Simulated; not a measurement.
Computed with an electronic-structure code, DFT PBE, scalar-relativistic, plane waves, PAW. All cells share a 420 eV cutoff and Γ-centred k meshes spaced at most about 0.3 Å⁻¹ (about 0.25 or finer for metals, 2π included). No spin polarisation.

All energies are static (0 K, no zero-point motion).

Two relaxed structures of Si5F:

1.

```yaml
crystal:
  lattice:
    - [4.66655, 0.00000, 0.00000]
    - [-2.33327, 4.04135, 0.00000]
    - [0.00000, 0.00000, 4.51006]
  atoms:
    - { symbol: Si, position: [0.00000, 0.35078, 0.00000] }
    - { symbol: Si, position: [0.64922, 0.64922, 0.00000] }
    - { symbol: Si, position: [0.35078, 0.00000, 0.00000] }
    - { symbol: Si, position: [0.66667, 0.33333, 0.50000] }
    - { symbol: Si, position: [0.33333, 0.66667, 0.50000] }
    - { symbol: F, position: [0.00000, 0.00000, 0.50000] }
```

2.

```yaml
crystal:
  lattice:
    - [2.67682, 0.00000, 0.00000]
    - [-1.33841, 2.31820, 0.00000]
    - [0.00000, 0.00000, 13.21682]
  atoms:
    - { symbol: Si, position: [0.66667, 0.33333, 0.14733] }
    - { symbol: Si, position: [0.00000, 0.00000, 0.32577] }
    - { symbol: Si, position: [0.66667, 0.33333, 0.50000] }
    - { symbol: Si, position: [0.00000, 0.00000, 0.67424] }
    - { symbol: Si, position: [0.66667, 0.33333, 0.85267] }
    - { symbol: F, position: [0.00000, 0.00000, 0.00000] }
```

Question: Which form is favoured at zero pressure, and by what margin per atom?

Answer: Cell 2 is lower, by 29 meV/atom. Cell 1 has space group P-62m (No. 189), 14.2 Å³/atom and no gap on its mesh; cell 2 has space group P-6m2 (No. 187), 13.7 Å³/atom and no gap. Counting Si atoms around F (those within 1.25 times the shortest such distance or 1.15 times the sum of covalent radii; the shortest distance is added where it is long for a bond), cell 1 has F 12 from 2.7 Å and cell 2 has F 6 from 2.5 Å. Even the lower one lies +0.11 eV/atom against the reference forms of the elements (uncorrected), a margin that errors in the energy of the gaseous reference can exceed. Both come from invented guesses. The lowest form computed isn't among them: it has space group Cmm2 (No. 35), 20.5 Å³/atom and lies 286 meV/atom below the best shown.

The k mesh leaves some 4 meV/atom of noise in the energy of each metallic cell. Weakly bound directions are ill-defined at this level, which has no dispersion term (P-6m2), and this can change margins and order among such cells. Cells relaxed within their symmetry can be saddle points. Some candidate types were left out of the draw beforehand, so a known form may be missing.

Neither structure contains a normal Si–F bond. The shortest contacts, 2.7 Å in cell 1 and 2.5 Å in cell 2, are far beyond a covalent single bond, so fluorine sits as a fluoride-like guest in densely packed silicon. Cell 2 stacks close-packed silicon layers, much like the metallic high-pressure forms of the element. Such packing gives up directional sp³ bonding, consistent with the missing gap. The closer fluorine contacts in cell 2 probably contribute to its small advantage, though the silicon frameworks differ too.

A positive formation energy is at odds with the great strength of Si–F bonds, and most likely reflects starting geometries that keep fluorine from binding to a single silicon atom. The much lower and roomier Cmm2 form suggests that open, covalent arrangements are preferred. The 29 meV/atom therefore ranks two unfavourable packings and doesn't identify the ground state. Nor does comparison with the elements test decomposition into silicon and SiF₄, the expected sink for a silicon-rich fluoride.
